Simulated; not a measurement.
**What DFT gives for GdGa₂**

```yaml
crystal:
  lattice:
    - [4.22111, -0.02131, -0.03018]
    - [-2.15857, 3.66102, 4.18174]
    - [2.09944, -3.66536, 4.15540]
  atoms:
    - { symbol: Gd, position: [0.02568, 0.99108, 0.01890] }
    - { symbol: Gd, position: [0.03873, 0.49058, 0.52681] }
    - { symbol: Ga, position: [0.34764, 0.08047, 0.44570] }
    - { symbol: Ga, position: [0.33770, 0.58964, 0.90399] }
    - { symbol: Ga, position: [0.65305, 0.41787, 0.07772] }
    - { symbol: Ga, position: [0.65279, 0.92275, 0.58608] }
```

Single point with LDA, spin-orbit coupling. Cutoff 420 eV, PAW datasets, 5×4×4 (shifted by 0.5, 0.5, 0 steps) k mesh, fermi-dirac filling (width 0.0502 eV).

Magnetic state (reached from a saved solution, and it need not be the lowest): Gd1 along (0.09, -0.16, -0.98), Gd2 along (-0.09, 0.16, 0.98).

(1) How large are the moments?

(2) How is the charge shared?

(3) Metal or insulator?

(4) What is the formation energy?

Origin: a strained cell with displaced atoms, so it need not be a known compound. Caveats: the k mesh is coarse if the cell is a metal; atoms or cell far from equilibrium; the SCF threshold is loose for a stress; f shells without a U or exact exchange are poorly placed.

## Answers

(1) Gd1 6.99, Gd2 6.99 μB of spin moment in Bader basins; net size 0.01 μB a cell.

(2) Bader charges in e: Gd +1.29, Ga -0.69 to -0.62. In the mean Gd gives up most and Ga takes most.

(3) It is a metal, with about 3.8 states/eV a cell as the mean within 0.25 eV of the Fermi level, mostly Gd d (48 %), Ga p (27 %) and Gd f (21 %).

(4) -0.60 eV an atom against the elements' usual phases (free molecules for gases, crystals otherwise, with no correction for O₂ or N₂), so it is bound against them; other compounds may still compete. Relaxing would lower it.

Run time: the run behind this (6 atoms in its input) took 8.7 min (wall time) on 2 threads (processor not recorded). The program was a development build.
